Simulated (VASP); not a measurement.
InGaP2, 16 atoms in the cell. Symmetry: Ima2, No. 46, orthorhombic system. Conventional cell: a = 8.005 Å, b = 8.018 Å, c = 11.305 Å, α = 90.00°, β = 90.00°, γ = 90.00°. In (site symmetry 2) has 4 P at 2.49 to 2.52 Å as nearest neighbours. In (site symmetry m) has 4 P at 2.50 to 2.54 Å as nearest neighbours. Ga (site symmetry m) has 4 P at 2.34 to 2.42 Å as nearest neighbours. Around Ga (site symmetry 2) lie 4 P at 2.38 to 2.42 Å. P (site symmetry m) has 1 Ga at 2.34 Å and 3 In at 2.49 to 2.50 Å as nearest neighbours. Around P (site symmetry 1) lie 2 Ga at 2.38 Å and 2 In at 2.52 Å. P (site symmetry m) has 3 Ga at 2.42 Å and 1 In at 2.54 Å as nearest neighbours. The cell was built by a generator and needn't be a form met in nature. The cell isn't the ideal one: level: DFT PBEsol, scalar-relativistic, plane waves, PAW, at the base's geometry.

```yaml
Program: VASP 6.6.1
Task: single point
Functional: PBEsol
Potentials_or_basis: VASP PAW PBE potentials, release 64 (In_d, Ga_d, P)
Cutoff: 520 eV
k_mesh: 4 × 4 × 4
Occupations: gaussian, width 0.02 eV
Spin: no spin polarisation
Dipole_correction: no
Further_INCAR_settings: LREAL = Auto; ALGO = Fast; EDIFF = 1e-06; NBANDS = 86
```

Potentials or basis: VASP PAW PBE potentials, release 64 (In_d, Ga_d, P).

The run is started by

```console
$ cat potpaw_PBE.64/In_d/POTCAR potpaw_PBE.64/Ga_d/POTCAR potpaw_PBE.64/P/POTCAR > POTCAR
$ mpirun -np 1 vasp_std > vasp.out
```

Hardware: 1 thread of Intel(R) Xeon(R) 6975P-C (Granite Rapids), with other jobs on the host.

Problem. Estimate the wall time of this run.

Solution. Run time: 13 min on 1 thread of Intel(R) Xeon(R) 6975P-C (Granite Rapids), on a shared host, peak memory 0.7 GiB. Counts: scf iterations 24, k points 18.
